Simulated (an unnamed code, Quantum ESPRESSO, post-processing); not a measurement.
# honeycomb AlN, layer by layer, part 3 of 7

Aim: screening, gap and ionisation potential of honeycomb AlN against the number of layers.

Quantum ESPRESSO 7.5; plane-wave DFT, PBE, PseudoDojo norm-conserving pseudopotentials; geometry by the unnamed code with PAW datasets.

So far. Step 3 (SCF with pw.x, 1 layer: no field): The run needed 11 iterations to bring the estimated error under 1e-09 Ry. Step 6 (Electrostatic potential, 1 layer): The slope in the vacuum is 0.100 eV/Å for an applied 0.10 V/Å, as it should be.

## 7. Band structure, 1 layer: no field

A bands run reads the converged density and follows the path given under K_POINTS.

n1.f0.bands.in reads:

```
&control
  prefix = 'n1.f0.bands'
  outdir = './out'
  pseudo_dir = './pseudo'
  calculation = 'bands'
  tefield = .true.
  dipfield = .true.
/
&system
  ibrav = 0
  nat = 2
  ntyp = 2
  ecutwfc = 72
  ecutrho = 288
  occupations = 'smearing'
  smearing = 'fd'
  degauss = 0.004
  edir = 3
  emaxpos = 0.97
  eopreg = 0.04
  eamp = 0.0
  nbnd = 8
/
&electrons
  conv_thr = 1e-07
  mixing_beta = 0.4
  electron_maxstep = 120
  mixing_mode = 'local-TF'
/
ATOMIC_SPECIES
  N   14.0070  N.dojo-sr-pbe-0.4.1-standard.upf
  Al  26.9815  Al.dojo-sr-pbe-0.4.1-standard.upf
CELL_PARAMETERS angstrom
  3.12706300654304 0.00000000000000 -0.00000000000000
  -1.56353150327152 2.70811600290082 0.00000000000000
  -0.00000000000000 0.00000000000000 17.00000000000000
ATOMIC_POSITIONS crystal
  N   0.666666666667 0.333333333333 0.499999709330
  Al  0.333333333333 0.666666666667 0.500000290670
K_POINTS crystal_b
4
  0.0000000000 0.0000000000 0.0000000000 12
  0.5000000000 0.0000000000 0.0000000000 12
  0.3333333333 0.3333333333 0.0000000000 12
  0.0000000000 0.0000000000 0.0000000000 1
```

On the command line:

```sh
cp -r out/n1.f0.save out/n1.f0.bands.save
cp out/n1.f0.xml out/n1.f0.bands.xml
OMP_NUM_THREADS=1 mpirun -n 4 pw.x -nk 4 -in n1.f0.bands.in > n1.f0.bands.out
```

The log of the run:

```text
[banner, memory and clock lines left out]
Program PWSCF v.7.5 starts

          URL

     Presently no symmetry can be used with electric field

     Atomic positions and unit cell read from directory:
     ./out/n1.f0.bands.save/

     G-vector sticks info

     bravais-lattice index     =            0
     lattice parameter (alat)  =       5.9093  a.u.
     unit-cell volume          =     971.5148 (a.u.)^3
     number of atoms/cell      =            2
     number of atomic types    =            2
     number of electrons       =         8.00
     number of Kohn-Sham states=            8
     kinetic-energy cutoff     =      72.0000  Ry
     charge density cutoff     =     288.0000  Ry
     Exchange-correlation= PBE
                           (   1   4   3   4   0   0   0)

     celldm(1)=   5.909293  celldm(2)=   0.000000  celldm(3)=   0.000000
     celldm(4)=   0.000000  celldm(5)=   0.000000  celldm(6)=   0.000000

     crystal axes: (cart. coord. in units of alat)
               a(1) = (   1.000000   0.000000  -0.000000 )
               a(2) = (  -0.500000   0.866025   0.000000 )
               a(3) = (  -0.000000   0.000000   5.436411 )

     reciprocal axes: (cart. coord. in units 2 pi/alat)
               b(1) = (  1.000000  0.577350  0.000000 )
               b(2) = ( -0.000000  1.154701 -0.000000 )
               b(3) = (  0.000000  0.000000  0.183945 )

     PseudoPot. # 1 for N  read from file:
     ./pseudo/N.dojo-sr-pbe-0.4.1-standard.upf
     Pseudo is Norm-conserving + core correction, Zval =  5.0
     Generated using ONCVPSP code by D. R. Hamann
     Using radial grid of 1058 points,  4 beta functions with:
                l(1) =   0
                l(2) =   0
                l(3) =   1
                l(4) =   1

     PseudoPot. # 2 for Al read from file:
     ./pseudo/Al.dojo-sr-pbe-0.4.1-standard.upf
     Pseudo is Norm-conserving + core correction, Zval =  3.0
     Generated using ONCVPSP code by D. R. Hamann
     Using radial grid of 1876 points,  6 beta functions with:
                l(1) =   0
                l(2) =   0
                l(3) =   1
                l(4) =   1
                l(5) =   2
                l(6) =   2

     atomic species   valence    mass     pseudopotential
     N                 5.00    14.00700     N ( 1.00)
     Al                3.00    26.98150     Al( 1.00)

     No symmetry found

   Cartesian axes

     site n.     atom                  positions (alat units)
         1        N      tau(   1) = (   0.5000000   0.2886751   2.7182040  )
         2        Al     tau(   2) = (  -0.0000000   0.5773503   2.7182071  )

     number of k points=    37  Fermi-Dirac smearing, width (Ry)=  0.0040
                       cart. coord. in units 2pi/alat
        k(    1) = (   0.0000000   0.0000000   0.0000000), wk =   0.0540541
        k(    2) = (   0.0416667   0.0240563   0.0000000), wk =   0.0540541
        k(    3) = (   0.0833333   0.0481125   0.0000000), wk =   0.0540541
        k(    4) = (   0.1250000   0.0721688   0.0000000), wk =   0.0540541
        k(    5) = (   0.1666667   0.0962250   0.0000000), wk =   0.0540541
        k(    6) = (   0.2083333   0.1202813   0.0000000), wk =   0.0540541
        k(    7) = (   0.2500000   0.1443376   0.0000000), wk =   0.0540541
        k(    8) = (   0.2916667   0.1683938   0.0000000), wk =   0.0540541
        k(    9) = (   0.3333333   0.1924501   0.0000000), wk =   0.0540541
        k(   10) = (   0.3750000   0.2165064   0.0000000), wk =   0.0540541
        k(   11) = (   0.4166667   0.2405626   0.0000000), wk =   0.0540541
        k(   12) = (   0.4583333   0.2646189   0.0000000), wk =   0.0540541
        k(   13) = (   0.5000000   0.2886751   0.0000000), wk =   0.0540541
        k(   14) = (   0.4861111   0.3127314   0.0000000), wk =   0.0540541
        k(   15) = (   0.4722222   0.3367877   0.0000000), wk =   0.0540541
        k(   16) = (   0.4583333   0.3608439   0.0000000), wk =   0.0540541
        k(   17) = (   0.4444444   0.3849002   0.0000000), wk =   0.0540541
        k(   18) = (   0.4305556   0.4089564   0.0000000), wk =   0.0540541
        k(   19) = (   0.4166667   0.4330127   0.0000000), wk =   0.0540541
        k(   20) = (   0.4027778   0.4570690   0.0000000), wk =   0.0540541
        k(   21) = (   0.3888889   0.4811252   0.0000000), wk =   0.0540541
        k(   22) = (   0.3750000   0.5051815   0.0000000), wk =   0.0540541
        k(   23) = (   0.3611111   0.5292377   0.0000000), wk =   0.0540541
        k(   24) = (   0.3472222   0.5532940   0.0000000), wk =   0.0540541
        k(   25) = (   0.3333333   0.5773503   0.0000000), wk =   0.0540541
        k(   26) = (   0.3055556   0.5292377   0.0000000), wk =   0.0540541
        k(   27) = (   0.2777778   0.4811252   0.0000000), wk =   0.0540541
        k(   28) = (   0.2500000   0.4330127   0.0000000), wk =   0.0540541
        k(   29) = (   0.2222222   0.3849002   0.0000000), wk =   0.0540541
        k(   30) = (   0.1944444   0.3367877   0.0000000), wk =   0.0540541
        k(   31) = (   0.1666667   0.2886751   0.0000000), wk =   0.0540541
        k(   32) = (   0.1388889   0.2405626   0.0000000), wk =   0.0540541
        k(   33) = (   0.1111111   0.1924501   0.0000000), wk =   0.0540541
        k(   34) = (   0.0833333   0.1443376   0.0000000), wk =   0.0540541
        k(   35) = (   0.0555556   0.0962250   0.0000000), wk =   0.0540541
        k(   36) = (   0.0277778   0.0481125   0.0000000), wk =   0.0540541
        k(   37) = (   0.0000000   0.0000000   0.0000000), wk =   0.0540541

     Dense  grid:    80045 G-vectors     FFT dimensions: (  32,  32, 180)

     The potential is recalculated from file :
     ./out/n1.f0.bands.save/charge-density

     Adding external electric field

     Computed dipole along edir(3) :
        Dipole                0.0000 Ry au,          0.0000 Debye
        Dipole field          0.0000 Ry au,

        Potential amp.       -0.0000 Ry
        Total length         30.8403 bohr

     Starting wfcs are    8 randomized atomic wfcs

     Band Structure Calculation
     Davidson diagonalization with overlap

     ethr =  1.25E-09,  avg # of iterations = 53.9

     End of band structure calculation

          k = 0.0000 0.0000 0.0000 (  9885 PWs)   bands (ev):

   -17.1814  -5.7770  -4.2275  -4.2275  -0.6094   1.3928   1.8272   2.9541

          k = 0.0417 0.0241 0.0000 (  9911 PWs)   bands (ev):

   -17.1627  -5.7531  -4.3298  -4.2420  -0.5393   1.4205   1.8669   3.0008

          k = 0.0833 0.0481 0.0000 (  9929 PWs)   bands (ev):

   -17.1071  -5.6819  -4.6108  -4.2838  -0.3488   1.5021   1.9843   3.1375

          k = 0.1250 0.0722 0.0000 (  9960 PWs)   bands (ev):

   -17.0167  -5.5649  -5.0158  -4.3491  -0.0765   1.6331   2.1754   3.3541

          k = 0.1667 0.0962 0.0000 (  9970 PWs)   bands (ev):

   -16.8945  -5.4924  -5.4050  -4.4318   0.2480   1.8035   2.4357   3.5216

          k = 0.2083 0.1203 0.0000 ( 10000 PWs)   bands (ev):

   -16.7456  -6.0009  -5.2067  -4.5252   0.6089   1.9938   2.7609   3.6969

          k = 0.2500 0.1443 0.0000 (  9998 PWs)   bands (ev):

   -16.5767  -6.5111  -4.9767  -4.6220   0.9968   2.1680   3.1461   3.8933

          k = 0.2917 0.1684 0.0000 ( 10004 PWs)   bands (ev):

   -16.3969  -6.9984  -4.7247  -4.7155   1.4009   2.2720   3.5802   4.1288

          k = 0.3333 0.1925 0.0000 ( 10018 PWs)   bands (ev):

   -16.2178  -7.4405  -4.8000  -4.4648   1.8004   2.2597   4.0200   4.4412

          k = 0.3750 0.2165 0.0000 ( 10032 PWs)   bands (ev):

   -16.0533  -7.8159  -4.8707  -4.2166   2.1406   2.1586   4.3201   4.8490

          k = 0.4167 0.2406 0.0000 ( 10034 PWs)   bands (ev):

   -15.9194  -8.1039  -4.9237  -4.0059   1.9771   2.4271   4.4971   5.3264

          k = 0.4583 0.2646 0.0000 ( 10030 PWs)   bands (ev):

   -15.8312  -8.2857  -4.9566  -3.8620   1.8424   2.5780   4.6910   5.7897

          k = 0.5000 0.2887 0.0000 ( 10030 PWs)   bands (ev):

   -15.8004  -8.3480  -4.9677  -3.8105   1.7909   2.6237   4.7960   6.0170

          k = 0.4861 0.3127 0.0000 ( 10036 PWs)   bands (ev):

   -15.7977  -8.3398  -4.9987  -3.8066   1.7995   2.6586   4.8030   6.0159

          k = 0.4722 0.3368 0.0000 ( 10044 PWs)   bands (ev):

   -15.7897  -8.3152  -5.0891  -3.7948   1.8252   2.7603   4.8237   6.0104

          k = 0.4583 0.3608 0.0000 ( 10038 PWs)   bands (ev):

   -15.7767  -8.2743  -5.2320  -3.7757   1.8673   2.9202   4.8582   5.9934

          k = 0.4444 0.3849 0.0000 ( 10032 PWs)   bands (ev):

   -15.7594  -8.2174  -5.4173  -3.7500   1.9250   3.1260   4.9062   5.9524

          k = 0.4306 0.4090 0.0000 ( 10042 PWs)   bands (ev):

   -15.7385  -8.1449  -5.6339  -3.7188   1.9966   3.3629   4.9679   5.8709

          k = 0.4167 0.4330 0.0000 ( 10046 PWs)   bands (ev):

   -15.7151  -8.0572  -5.8707  -3.6836   2.0798   3.6147   5.0438   5.7366

          k = 0.4028 0.4571 0.0000 ( 10044 PWs)   bands (ev):

   -15.6905  -7.9551  -6.1174  -3.6462   2.1709   3.8647   5.1349   5.5526

          k = 0.3889 0.4811 0.0000 ( 10062 PWs)   bands (ev):

   -15.6662  -7.8394  -6.3646  -3.6088   2.2647   4.0954   5.2425   5.3407

          k = 0.3750 0.5052 0.0000 ( 10076 PWs)   bands (ev):

   -15.6439  -7.7114  -6.6039  -3.5741   2.3536   4.2904   5.1313   5.3649

          k = 0.3611 0.5292 0.0000 ( 10074 PWs)   bands (ev):

   -15.6256  -7.5737  -6.8267  -3.5452   2.4278   4.4369   4.9548   5.4914

          k = 0.3472 0.5533 0.0000 ( 10076 PWs)   bands (ev):

   -15.6131  -7.4343  -7.0199  -3.5253   2.4768   4.5280   4.8371   5.5949

          k = 0.3333 0.5774 0.0000 ( 10080 PWs)   bands (ev):

   -15.6086  -7.3481  -7.1249  -3.5180   2.4933   4.5596   4.7959   5.6363

          k = 0.3056 0.5292 0.0000 ( 10058 PWs)   bands (ev):

   -15.6302  -7.5323  -6.8612  -3.5534   2.4442   4.4135   4.9515   5.5067

          k = 0.2778 0.4811 0.0000 ( 10070 PWs)   bands (ev):

   -15.7014  -7.6596  -6.4897  -3.6701   2.3692   3.9655   5.3321   5.3482

          k = 0.2500 0.4330 0.0000 ( 10030 PWs)   bands (ev):

   -15.8248  -7.6410  -6.1035  -3.8691   2.3430   3.3462   5.2778   5.5510

          k = 0.2222 0.3849 0.0000 ( 10020 PWs)   bands (ev):

   -15.9936  -7.4759  -5.7231  -4.1327   2.3644   2.6920   4.8845   5.0607

          k = 0.1944 0.3368 0.0000 ( 10040 PWs)   bands (ev):

   -16.1934  -7.1789  -5.3664  -4.4325   2.0627   2.3761   4.1999   4.5429

          k = 0.1667 0.2887 0.0000 ( 10034 PWs)   bands (ev):

   -16.4064  -6.7728  -5.0488  -4.7396   1.4808   2.3087   3.5911   4.1479

          k = 0.1389 0.2406 0.0000 ( 10024 PWs)   bands (ev):

   -16.6152  -6.2856  -5.0301  -4.7814   0.9543   2.1421   3.0685   3.8602

          k = 0.1111 0.1925 0.0000 ( 10002 PWs)   bands (ev):

   -16.8049  -5.7507  -5.2862  -4.5696   0.4848   1.9224   2.6339   3.6308

          k = 0.0833 0.1443 0.0000 (  9968 PWs)   bands (ev):

   -16.9636  -5.4957  -5.2100  -4.4130   0.0732   1.7084   2.2888   3.4378

          k = 0.0556 0.0962 0.0000 (  9932 PWs)   bands (ev):

   -17.0827  -5.6504  -4.7206  -4.3074  -0.2711   1.5377   2.0359   3.1970

          k = 0.0278 0.0481 0.0000 (  9914 PWs)   bands (ev):

   -17.1564  -5.7451  -4.3625  -4.2471  -0.5168   1.4297   1.8801   3.0162

          k = 0.0000 0.0000 0.0000 (  9885 PWs)   bands (ev):

   -17.1814  -5.7770  -4.2275  -4.2275  -0.6094   1.3928   1.8272   2.9541

     XML data file, pseudopotentials, collected wavefunctions

```

Hardware: 4 MPI ranks of Arm Neoverse V1, shared host.

Numbers from this step:

- dipole along the normal: 0 e·Å
- valence top, on the run's zero: -3.518 eV
- conduction bottom, on the run's zero: -0.6094 eV
- gap by band count: 2.909 eV

Band numbers count within the set of bands kept for display. The electronic bands at the labelled points (eV, zero at the highest filled level of the SCF mesh; v1 is the highest filled band, c1 the lowest empty one):

| point | v3 | v2 | v1 | c1 | c2 | c3 | c4 |
| --- | --- | --- | --- | --- | --- | --- | --- |
| Γ | -2.26 | -0.71 | -0.71 | 2.91 | 4.91 | 5.35 | 6.47 |
| halfway | -2.99 | -1.46 | -1.10 | 4.51 | 5.69 | 6.66 | 7.41 |
| M | -4.83 | -1.45 | -0.29 | 5.31 | 6.14 | 8.31 | 9.54 |
| halfway | -4.54 | -2.35 | -0.17 | 5.60 | 7.13 | 8.56 | 9.25 |
| K | -3.83 | -3.61 | 0.00 | 6.01 | 8.08 | 8.31 | 9.15 |
| halfway | -3.25 | -1.53 | -1.22 | 5.00 | 5.83 | 7.11 | 7.67 |
| Γ | -2.26 | -0.71 | -0.71 | 2.91 | 4.91 | 5.35 | 6.47 |

The electronic bands as a text plot (rows in eV, shown from -4.8 to 6.5 only):

```
    6.2 |+       +         ++++++        +      ++      ++      +
    5.8 |    ++++ +++++++++        ++++++ ++++++++++++++  ++++
    5.3 |+++++++++    ++ ++++++++++                     ++++  +++
    4.8 |++++       ++                              ++      +++++
    4.4 |        +++                                  ++
    3.9 |      ++                                       ++
    3.4 |    ++                                           ++++
    2.9 |++++                                                 +++
    2.5 |
    2.0 |
    1.5 |
    1.1 |
    0.6 |
    0.1 |                            *******
   -0.4 |                ************       ****
   -0.8 |*********    ***                       ****    *********
   -1.3 |   ***   *************                     ****    **
   -1.8 |      ***             ***                **    ****
   -2.2 |******                   **            **      **  *****
   -2.7 |        *                  **        **      **
   -3.2 |         **                  **  ****      **
   -3.7 |           **                  **        **
   -4.1 |             ***            **** ********
   -4.6 |                ************
         Γ                   M           K                      Γ
```

Along this path the valence top lies at K and the conduction bottom at Γ.

## 8. Polarisability from the dipole between 0 and 0.1 V/A, 1 layer

This step gave:

```
change of slope in the vacuum : 0.09999 eV/Å
polarisability a cell         : 1.838 Å³
sheet polarisability 4πα/A    : 2.727 Å
```

The change of the potential energy, second field less first by z:

z (Å), change of the potential energy, second field less first (eV) and a bar from the least value:
```
      0.0     -0.356 #######
      0.5     -0.663 
      1.0     -0.613 #
      1.5     -0.563 ##
      2.0     -0.513 ####
      2.5     -0.463 #####
      3.0     -0.413 ######
      3.5     -0.363 #######
      4.0     -0.313 ########
      4.5     -0.263 #########
      5.0     -0.213 ###########
      5.5     -0.164 ############
      6.0     -0.116 #############
      6.5     -0.071 ##############
      7.0     -0.033 ###############
      7.5     -0.010 ###############
      8.0     -0.003 ################
      8.5      0.000 ################
      9.0      0.003 ################
      9.5      0.010 ################
     10.0      0.034 ################
     10.5      0.072 #################
     11.0      0.117 ##################
     11.5      0.165 ###################
     12.0      0.215 #####################
     12.5      0.264 ######################
     13.0      0.314 #######################
     13.5      0.364 ########################
     14.0      0.414 #########################
     14.5      0.464 ##########################
     15.0      0.514 ############################
     15.5      0.564 #############################
     16.0      0.614 ##############################
     16.5      0.608 ##############################
```

(Continued in part 4 of 7.)

[Logs are printed without paths, hosts, clocks, repeated set-up lines and the standing remarks that a program may print on its own settings, such as how far it seeks lower states.]

[Hosts, paths, dates, database ids (printed as entryN), source tags and the programs' standing remarks are cut or masked in the printed files.]

[Maps of the electrostatic potential energy from the unnamed code leave out the sawtooth potential of an applied field or a dipole correction, so their vacuum need not be flat; planar profiles and work functions include it.]
